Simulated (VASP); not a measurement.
A run of VASP 6.6.1 is set up as follows.

INCAR

```
  ALGO = Fast
  EDIFF = 1E-6
  ENCUT = 520
  GGA = PE
  ISIF = 2
  ISMEAR = 0
  ISPIN = 2
  LASPH = T
  LCHARG = F
  LMAXMIX = 6
  LORBIT = 11
  LREAL = F
  LWAVE = F
  MAGMOM = 1 0
  NBANDS = 26
  NELM = 150
  PREC = Accurate
  SIGMA = 0.05
```

KPOINTS

```
k-points
0
Gamma
  8 8 8
```

Contents of POSCAR:

```
YbP
1.0
    0.0000000000      2.7757514941      2.7757514941
    2.7757514941      0.0000000000      2.7757514941
    2.7757514941      2.7757514941      0.0000000000
Yb P
1 1
Direct
    0.5000000000      0.5000000000      0.5000000000
    0.0000000000      0.0000000000      0.0000000000
```

Potentials or basis: VASP PAW PBE potentials, release 64 (Yb, P).

The run is started by

```sh
$ cat potpaw_PBE.64/Yb/POTCAR potpaw_PBE.64/P/POTCAR > POTCAR
$ mpirun -np 1 vasp_std > vasp.out
```

Q: What does it give for the pressure?

A: 2.5 GPa.

Q: Estimate the site moments.

A: Yb +0.18; P +0.01 μB.

Q: Predict the band gap on the k mesh.

A: None (metal or under the smearing width).

Q: What does it give for the net moment?

A: 0.21 μB per cell.

Caveat: spin-orbit coupling is left out, which moves the levels of the heavy elements; without U or exact exchange the f levels are misplaced, which can close gaps and shift moments and volumes. The state reached can hang on the start; a lower one may exist.

Time and hardware: the PBE single point behind this (2 atoms in its input) took 4.3 min on one MPI rank of Intel Xeon Platinum 8259CL (Skylake/Cascade Lake). The host was shared with other jobs, which can slow a run.
